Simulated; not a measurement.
**Structures of KSb$_{3}$: which is lowest?**

Plane-wave DFT with scalar-relativistic PAW potentials, cutoff 420 eV, Γ-centred meshes chosen by cell and gap, Gaussian smearing with energies taken to zero width. Every cell was relaxed (cell and atoms) in a run of its own, within the symmetry of its start. Functional: PBE.

Relaxed structures (starts from databases or built by putting these elements on another compound's sites):
A. Fm-3m, 4 atoms in the computed cell, a = 7.861 Å; sites (symmetry × multiplicity) K m-3m × 4, Sb -43m × 8 + m-3m × 4; start: built
B. Pm-3n, 8 atoms in the computed cell, a = 6.230 Å; sites (symmetry × multiplicity) K m-3. × 2, Sb -4m.2 × 6; start: built
C. Pm-3m, 4 atoms in the computed cell, a = 4.886 Å; sites (symmetry × multiplicity) K m-3m × 1, Sb 4/mm.m × 3; start: built

Rank them by energy. Could pressure change the order?

| structure | group | E − E(lowest) (meV/atom) | V (Å³/atom) | gap on mesh (eV) |
| --- | --- | --- | --- | --- |
| C | Pm-3m | 0.0 | 29.16 | 0.00 |
| A | Fm-3m | 127 | 30.36 | 0.00 |
| B | Pm-3n | 187 | 30.23 | 0.00 |

C is lowest, 127 meV/atom under A. The lowest is also the densest of these, so pressure wouldn't bring one of the others in at first order. Other structures may lie lower than all of these, and vibrations aren't counted.

Spin-orbit coupling is left out, which matters for the bands of heavy elements.

Time and hardware: 3 timed runs behind this (PBE cell relaxation; inputs of 4 to 8 atoms) needed 36 s to 2.3 min of wall time each, on one thread of Intel Xeon Platinum 8259CL (Skylake/Cascade Lake). Launch command: `dft run input.yaml --threads 1 --pin off --max-ram 2560MiB --backend cpu --events-out ev --progress --plain --runs-dir out`. The hosts were shared with other jobs. The program was a development build.
